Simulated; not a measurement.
# SiC (Fm-3m): a series of runs

The runs below take SiC through single point, with PBE.

Everything below comes from runs of the program. Logs are shortened: lines on timing, memory, paths and dates and some standing lists are left out, and cuts for length are marked.

### Step 1. Starting point

The structure is cubic, space group Fm-3m (No. 225). Conventional cell: a = 4.835 Å, b = 4.835 Å, c = 4.835 Å, α = 90.00°, β = 90.00°, γ = 90.00°. Si (site symmetry m-3m) has 6 C at 2.42 Å as nearest neighbours. C (site symmetry m-3m) is surrounded by 6 Si at 2.42 Å.

The cell was built by a generator and needn't be a form met in nature.

### Step 2. Single point, PBE

File input.yaml:

```yaml
crystal:
  lattice:
    - [0.0, 2.41751191, 2.41751191]
    - [2.41751191, 0.0, 2.41751191]
    - [2.41751191, 2.41751191, 0.0]
  atoms:
    - { symbol: Si, position: [0.0, 0.0, 0.0] }
    - { symbol: C, position: [0.5, 0.5, 0.5] }
hamiltonian:
  xc: pbe
  pseudopotentials: { kind: paw }
kpoints:
  mp_grid: { grid: [10, 10, 10] }
scf:
  occupations: { method: gaussian, width: 0.018 }
output:
  forces: true
  stress: true
  eigenvalues: true
```

Potentials or basis: built-in PAW.

Launch:

```bash
$ dft run input.yaml --threads 2 --pin off --max-ram 5632MiB --backend cpu --events-out ev --progress --plain --runs-dir out
```

What it wrote:

```text
Warning: RAYON_NUM_THREADS=2 ignored (pool sized by the plan → 2); use --threads N
Engine: dft, aarch64-unknown-linux-gnu
Pseudopotentials: kind: paw
Pseudopotential: Si, paw, valence charge 4, recommended cutoff 420 eV (normal), Si.paw
Pseudopotential: C, paw, valence charge 4, recommended cutoff 420 eV (normal), C.paw
Functional definition: PBE
  parameter kappa = 0.804
  parameter beta = 0.06672455060314922
  exchange = pbe_x(kappa = kappa, mu = beta*pi^2/3)
  correlation = pbe_c(beta = beta)
Crystal: 2 atoms, lattice volume = 28.258 Å³
Basis set: ecut = 420 eV, 537 PW (Γ), exchange–correlation on 48×48×48 points (8 copies of the dense FFT grid, shifted against one another)
Bands: 8, of which v1, the nominal top of the filled ones, is band 4 counted from 1 (3 counted from 0)
Symmetry: 48 space group operations
Space group: Fm-3m (ITA 225), of the structure as read, at distance tolerance 3.0e-5 Å
k-points: 47 of 1000
Non-local potential: Si, projectors of the file, l = 0: 2, l = 1: 2, l = 2: 2
Non-local potential: C, projectors of the file, l = 0: 2, l = 1: 2, l = 2: 1
PAW form: soft (Blöchl's): semilocal exchange-correlation on the pseudo side does not see the compensation charge
PAW one-centre angular grid: Si, 110 points (default); XC on 64 Gauss nodes
PAW one-centre angular grid: C, 110 points (default); XC on 64 Gauss nodes
Initial density: superposition of atomic densities (neutral atoms: chi_scale 0, normalization atom), corrected by the library's trained network
Initial wavefunctions: pseudopotential atomic-orbital guess
Functional: x = pbe(κ = 0.804, μ = 0.2195149727645171), c = pbe(β = 0.06672455060314922)
SCF iter   1: F=—  HF=-883.419673 eV  |F-HF|=—  |Δ(HF+E_count)|=         —  Δρ=2.00e-3  dr2=9.10e-4  ethr=1.77e-3  ⟨swp⟩=6.2  Hψ=2996  notcnv=0
preconditioner: auto → none  [insulator: Δε(μ)=0.067 eV  Ē_g=10.003 eV  σ=0.018 eV  W_gap=0.56  n_scr=0 (ndim 8)  ℏωp=19.8 eV  f_vac=0.000  D(μ)=2.00/eV (n_scr^D=14)  ε∞_Penn≈4.9]
SCF iter   2: F=—  HF=-883.419164 eV  |F-HF|=—  |Δ(HF+E_count)|=   5.09e-4  Δρ=1.00e-3  dr2=2.53e-4  ethr=1.14e-5  ⟨swp⟩=2.0  Hψ=954  notcnv=0  defer=5
SCF iter   3: F=—  HF=-883.419224 eV  |F-HF|=—  |Δ(HF+E_count)|=   6.08e-5  Δρ=2.18e-4  dr2=2.18e-5  ethr=3.17e-6  ⟨swp⟩=2.2  Hψ=517  notcnv=0  defer=5
SCF iter   4: F=—  HF=-883.419223 eV  |F-HF|=—  |Δ(HF+E_count)|=   1.69e-6  Δρ=8.90e-5  dr2=3.06e-6  ethr=2.73e-7  ⟨swp⟩=1.1  Hψ=378  notcnv=0  defer=5
iter 5 did not close the SCF: its close was put off for the readings that it lacked (scf_convergence_deferred on its scf_iter line)
SCF iter   5: F=-883.419222 eV  HF=-883.419222 eV  |F-HF|=9.03e-10  |Δ(HF+E_count)|=   6.13e-7  Δρ=3.57e-6  dr2=2.86e-9  ethr=3.83e-8  ⟨swp⟩=2.2  Hψ=493  notcnv=0  defer=5
SCF iter   6: F=-883.419222 eV  HF=-883.419222 eV  |F-HF|=1.20e-9  |Δ(HF+E_count)|=  7.35e-10  Δρ=2.07e-6  dr2=1.81e-9  ethr=3.57e-11  ⟨swp⟩=2.0  Hψ=1242  notcnv=0
SCF 1 converged in 6 iterations: F = -883.419222 eV  dr2 = 1.81e-9
SCF converged after 6 iterations
Free energy (F): -883.419222 eV
Harris-Foulkes:  -883.419222 eV  (|F-HF|=1.20e-9)
Internal energy: -883.418904 eV  (E = F + TS)
E sigma→0 (E₀):  -883.419063 eV
Entropy (-TS):   -0.000318 eV (-0.159 meV/atom)
Fermi energy:    6.471922 eV
--- Per-component energies (eV) ---
  E_band       = 11.416377
  E_kinetic    = 113.558759
  E_local      = -91.402169  (includes V_loc(G=0)·N_el)
  E_nonlocal   = 49.875807
  E_hartree    = 22.954821
  E_xc         = -98.454378
  E_vxc        = -100.040692  (∫ρ·V_xc dr)
  E_paw        = -609.550915  (= ΣΔE_a)
  E_vpaw       = -6.484762  (= ΣTr[D̂ρ^β])
  E_aug_tail   = 0.000009  (compensation charges beyond the density's cutoff)
  E_ewald      = -270.400838
  E_smearing   = -0.000318  (= −TS)
  E_closure    = 0.000000  (closes the sum)
  Σ components = -883.419222   (vs F -883.419222, Δ=0.00e0)
--- Forces (eV/Å), atoms counted from 1 ---
  atom   1  Si    -0.00000000     0.00000000     0.00000000
  atom   2  C      0.00000000    -0.00000000    -0.00000000
  max |Σ_I F_I| component: 3.60e-30 eV/Å
--- Stress (GPa, compression-positive) ---
      -38.393552      -0.000000      -0.000000
       -0.000000     -38.393552       0.000000
       -0.000000       0.000000     -38.393552
  P = ⅓ Tr σ = -38.3936 GPa (-383.936 kbar)
--- Band table (eV; the first three rows and the last of 47) ---
  k-point 0: bands = ["-6.6816", "6.5970", "6.5970", "6.5970", "6.7350", "14.0619", "14.0620", "14.0620"]
  k-point 1: bands = ["-6.5188", "4.9700", "6.5675", "6.5675", "8.0061", "13.3496", "13.3496", "13.4545"]
  k-point 2: bands = ["-6.0351", "3.0743", "6.5083", "6.5083", "8.8725", "12.1181", "12.1181", "12.5279"]
  k-point 46: bands = ["-2.4557", "0.7331", "1.6577", "2.5719", "8.0473", "11.5336", "13.6518", "14.8808"]
```

Wall time 0.44 s (2 threads of Arm Neoverse V2, shared host); peak memory 0.26 GiB.

What came out:

```yaml
Free_energy: -883.4192 eV
Pressure: -38.4 GPa
Band_gap_on_the_k_mesh: none (metal or under the smearing width)
```

Caveat: the pressure on the cell as given is tens of GPa.

### Step 3. Single point, PBE

input.yaml, as its differences from that of step 2:

```diff
@@ -14,3 +14,3 @@
 scf:
-  occupations: { method: gaussian, width: 0.018 }
+  occupations: { method: gaussian, width: 0.019 }
 output:
@@ -19 +19,5 @@
   eigenvalues: true
+  write_density: true
+  write_potential: true
+  elf: true
+  volumetric_format: npy
```

Potentials or basis: built-in PAW.

Launch:

```bash
$ dft run input.yaml --threads 2 --pin off --max-ram 5632MiB --backend cpu --events-out ev --progress --plain --runs-dir out
```

What it wrote:

```text
Warning: RAYON_NUM_THREADS=2 ignored (pool sized by the plan → 2); use --threads N
Engine: dft, aarch64-unknown-linux-gnu
Pseudopotentials: kind: paw
Pseudopotential: Si, paw, valence charge 4, recommended cutoff 420 eV (normal), Si.paw
Pseudopotential: C, paw, valence charge 4, recommended cutoff 420 eV (normal), C.paw
Functional definition: PBE
  parameter kappa = 0.804
  parameter beta = 0.06672455060314922
  exchange = pbe_x(kappa = kappa, mu = beta*pi^2/3)
  correlation = pbe_c(beta = beta)
Crystal: 2 atoms, lattice volume = 28.258 Å³
Basis set: ecut = 420 eV, 537 PW (Γ), exchange–correlation on 48×48×48 points (8 copies of the dense FFT grid, shifted against one another)
Bands: 8, of which v1, the nominal top of the filled ones, is band 4 counted from 1 (3 counted from 0)
Symmetry: 48 space group operations
Space group: Fm-3m (ITA 225), of the structure as read, at distance tolerance 3.0e-5 Å
k-points: 47 of 1000
Non-local potential: Si, projectors of the file, l = 0: 2, l = 1: 2, l = 2: 2
Non-local potential: C, projectors of the file, l = 0: 2, l = 1: 2, l = 2: 1
PAW form: soft (Blöchl's): semilocal exchange-correlation on the pseudo side does not see the compensation charge
PAW one-centre angular grid: Si, 110 points (default); XC on 64 Gauss nodes
PAW one-centre angular grid: C, 110 points (default); XC on 64 Gauss nodes
Initial density: superposition of atomic densities (neutral atoms: chi_scale 0, normalization atom), corrected by the library's trained network
Initial wavefunctions: pseudopotential atomic-orbital guess
Functional: x = pbe(κ = 0.804, μ = 0.2195149727645171), c = pbe(β = 0.06672455060314922)
SCF iter   1: F=—  HF=-883.419691 eV  |F-HF|=—  |Δ(HF+E_count)|=         —  Δρ=2.00e-3  dr2=9.11e-4  ethr=1.77e-3  ⟨swp⟩=6.1  Hψ=2990  notcnv=0
preconditioner: auto → none  [insulator: Δε(μ)=0.067 eV  Ē_g=10.003 eV  σ=0.019 eV  W_gap=0.56  n_scr=0 (ndim 8)  ℏωp=19.8 eV  f_vac=0.000  D(μ)=1.91/eV (n_scr^D=14)  ε∞_Penn≈4.9]
SCF iter   2: F=—  HF=-883.419181 eV  |F-HF|=—  |Δ(HF+E_count)|=   5.10e-4  Δρ=1.00e-3  dr2=2.53e-4  ethr=1.14e-5  ⟨swp⟩=1.9  Hψ=936  notcnv=0  defer=5
SCF iter   3: F=—  HF=-883.419242 eV  |F-HF|=—  |Δ(HF+E_count)|=   6.05e-5  Δρ=2.18e-4  dr2=2.18e-5  ethr=3.17e-6  ⟨swp⟩=2.2  Hψ=517  notcnv=0  defer=5
SCF iter   4: F=—  HF=-883.419241 eV  |F-HF|=—  |Δ(HF+E_count)|=   1.43e-6  Δρ=8.90e-5  dr2=3.06e-6  ethr=2.73e-7  ⟨swp⟩=1.1  Hψ=378  notcnv=0  defer=5
iter 5 did not close the SCF: its close was put off for the readings that it lacked (scf_convergence_deferred on its scf_iter line)
SCF iter   5: F=-883.419240 eV  HF=-883.419240 eV  |F-HF|=9.23e-10  |Δ(HF+E_count)|=   6.13e-7  Δρ=3.58e-6  dr2=2.89e-9  ethr=3.83e-8  ⟨swp⟩=2.2  Hψ=493  notcnv=0  defer=5
SCF iter   6: F=-883.419240 eV  HF=-883.419240 eV  |F-HF|=1.20e-9  |Δ(HF+E_count)|=  6.51e-10  Δρ=2.08e-6  dr2=1.81e-9  ethr=3.61e-11  ⟨swp⟩=5.0  Hψ=1787  notcnv=0
SCF 1 converged in 6 iterations: F = -883.419240 eV  dr2 = 1.81e-9
SCF converged after 6 iterations
Free energy (F): -883.419240 eV
Harris-Foulkes:  -883.419240 eV  (|F-HF|=1.20e-9)
Internal energy: -883.418900 eV  (E = F + TS)
E sigma→0 (E₀):  -883.419070 eV
Entropy (-TS):   -0.000340 eV (-0.170 meV/atom)
Fermi energy:    6.471605 eV
--- Per-component energies (eV) ---
  E_band       = 11.416401
  E_kinetic    = 113.558760
  E_local      = -91.402148  (includes V_loc(G=0)·N_el)
  E_nonlocal   = 49.875748
  E_hartree    = 22.954843
  E_xc         = -98.454375
  E_vxc        = -100.040688  (∫ρ·V_xc dr)
  E_paw        = -609.550899  (= ΣΔE_a)
  E_vpaw       = -6.484749  (= ΣTr[D̂ρ^β])
  E_aug_tail   = 0.000009  (compensation charges beyond the density's cutoff)
  E_ewald      = -270.400838
  E_smearing   = -0.000340  (= −TS)
  E_closure    = 0.000000  (closes the sum)
  Σ components = -883.419240   (vs F -883.419240, Δ=0.00e0)
--- Forces (eV/Å), atoms counted from 1 ---
  atom   1  Si    -0.00000000     0.00000000    -0.00000000
  atom   2  C      0.00000000    -0.00000000     0.00000000
  max |Σ_I F_I| component: 4.27e-30 eV/Å
--- Stress (GPa, compression-positive) ---
      -38.393879       0.000000       0.000000
        0.000000     -38.393879       0.000000
       -0.000000      -0.000000     -38.393879
  P = ⅓ Tr σ = -38.3939 GPa (-383.939 kbar)
--- Band table (eV; the first three rows and the last of 47) ---
  k-point 0: bands = ["-6.6816", "6.5970", "6.5970", "6.5970", "6.7350", "14.0619", "14.0619", "14.0619"]
  k-point 1: bands = ["-6.5188", "4.9700", "6.5675", "6.5675", "8.0061", "13.3496", "13.3496", "13.4545"]
  k-point 2: bands = ["-6.0351", "3.0743", "6.5083", "6.5083", "8.8725", "12.1180", "12.1180", "12.5279"]
  k-point 46: bands = ["-2.4557", "0.7331", "1.6577", "2.5719", "8.0473", "11.5336", "13.6518", "14.8808"]
```

It took 0.53 s on 2 threads of Arm Neoverse V2, shared host; peak memory 0.27 GiB.

What came out:

```
Free energy            : -883.4192 eV
Pressure               : -38.4 GPa
Band gap on the k mesh : none (metal or under the smearing width)
```

Caveat: the pressure on the cell as given is tens of GPa.
